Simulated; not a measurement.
# SnSe-PbSe mixtures: a scan of ordered alloys across composition

Computed with the DFT code, driven from Python.

The cells in order, each with its output:

**Cell 1**
```python
from collections import Counter
import warnings

import dft as az
import numpy as np
from tabulate import tabulate


def rocksalt(A, B, a):
    return (
        az.Lattice.fcc(a)
        .space_group(225)
        .atom(A, (0, 0, 0))
        .atom(B, (0.5, 0.5, 0.5))
        .primitive()
    )

A_FIRST, A_LAST = 6.02, 6.12


def ground_state(name, crystal):
    calc = crystal.calculation()
    calc = calc.functional('lda').basis(460)
    calc = calc.kpoints(spacing=0.3).occupations('gaussian', width=0.01)
    calc = calc.band_table()
    calc = calc.relax(force_tolerance=0.02, max_steps=40, fix_cell=['shape'])
    return calc.run()
```

**Cell 2**
```python
def volume_per_atom(outcome):
    return abs(np.linalg.det(outcome.lattice.cell_ang)) / len(outcome.lattice.sites)
```

**Cell 3**
```python
def counts(outcome):
    return Counter(site.symbol for site in outcome.lattice.sites)
```

**Cell 4**
```python
def gap_ev(outcome):
    # nan where the run reports no band edges: a metal, overlapping bands, or a gap that is small against the smearing
    edges = outcome.report.get('band_edges_ev')
    return edges[1] - edges[0] if edges else float('nan')

warnings.simplefilter('ignore', az.DeckWarning)
```

**Cell 5**
```python
# ordered cells: the first k mixed sites take the second element
phases = {}
for k in range(4 + 1):
    a = A_FIRST + (A_LAST - A_FIRST) * k / 4
    cell = rocksalt('Sn', 'Se', a).conventional().resolved()
    sites = [site.position for site in cell.sites if site.symbol == 'Sn']
    for position in sites[:k]:
        cell = cell.substitution('Pb', at=position, replaces='Sn')
    phases[f'Sn{4 - k}Pb{k}'] = cell.resolved()
```

**Cell 6**
```python
done = {name: ground_state(name, crystal) for name, crystal in phases.items()}
```

**Cell 7**
```python
# mixing quantities against the straight line between the end members, both on this lattice
x = {name: counts(o)['Pb'] / (counts(o)['Sn'] + counts(o)['Pb']) for name, o in done.items()}
first, last = min(x, key=x.get), max(x, key=x.get)
energy = {name: o.report['energy_sigma0_ev'] / len(o.lattice.sites) for name, o in done.items()}
volume = {name: volume_per_atom(o) for name, o in done.items()}
rows = []
for name in sorted(done, key=x.get):
    line = lambda table: (1 - x[name]) * table[first] + x[name] * table[last]
    rows.append((name, x[name], 1000 * (energy[name] - line(energy)), volume[name], 100 * (volume[name] / line(volume) - 1), gap_ev(done[name])))
print(tabulate(rows, headers=['cell', 'x(Pb)', 'E_mix (meV/atom)', 'V (A^3/atom)', 'excess V (%)', 'gap (eV)'], floatfmt='.4f', tablefmt='simple'))
# a fit of these few cells to Omega x(1 - x); small periodic cells, not a random solution
shape = np.array([row[1] * (1 - row[1]) for row in rows])
print('Omega =', round(float(shape @ [row[2] for row in rows] / (shape @ shape)), 1), 'meV/atom')
xs, gaps = np.array([row[1] for row in rows]), np.array([row[5] for row in rows])
bow = xs * (1 - xs)
if np.isfinite(gaps).all():
    print('bowing parameter of these cells', round(float(bow @ ((1 - xs) * gaps[0] + xs * gaps[-1] - gaps) / (bow @ bow)), 2), 'eV')
```
Output:
```text
cell      x(Pb)    E_mix (meV/atom)    V (A^3/atom)    excess V (%)    gap (eV)
------  -------  ------------------  --------------  --------------  ----------
Sn4Pb0   0.0000              0.0000         25.4898          0.0000      0.7816
Sn3Pb1   0.2500              5.2681         26.0232          0.0102      0.1230
Sn2Pb2   0.5000              6.8773         26.5255         -0.0973    nan
Sn1Pb3   0.7500              5.1641         27.0437         -0.1417    nan
Sn0Pb4   1.0000              0.0000         27.6128          0.0000    nan
Omega = 27.7 meV/atom
```

Notes:
- Atoms and volume are relaxed with the cell's shape held, which in cells of lower than cubic symmetry can hide stresses and shift volumes.
- The meshes are coarse for the metals among these phases, whose energies can be off by up to 40 meV an atom.
- Levels are Kohn-Sham eigenvalues on this mesh, without spin-orbit coupling.
- These are small ordered cells, with both end members on the same lattice, which need not be their own; they aren't random solutions. Differences under about 40 meV an atom lie within the error of mesh and functional.
- The cells are prototypes set up for this calculation and needn't exist.
- It ran for 7.8 min on 1 thread of Arm Neoverse V1, with other jobs on the host, peak memory 0.68 GiB.
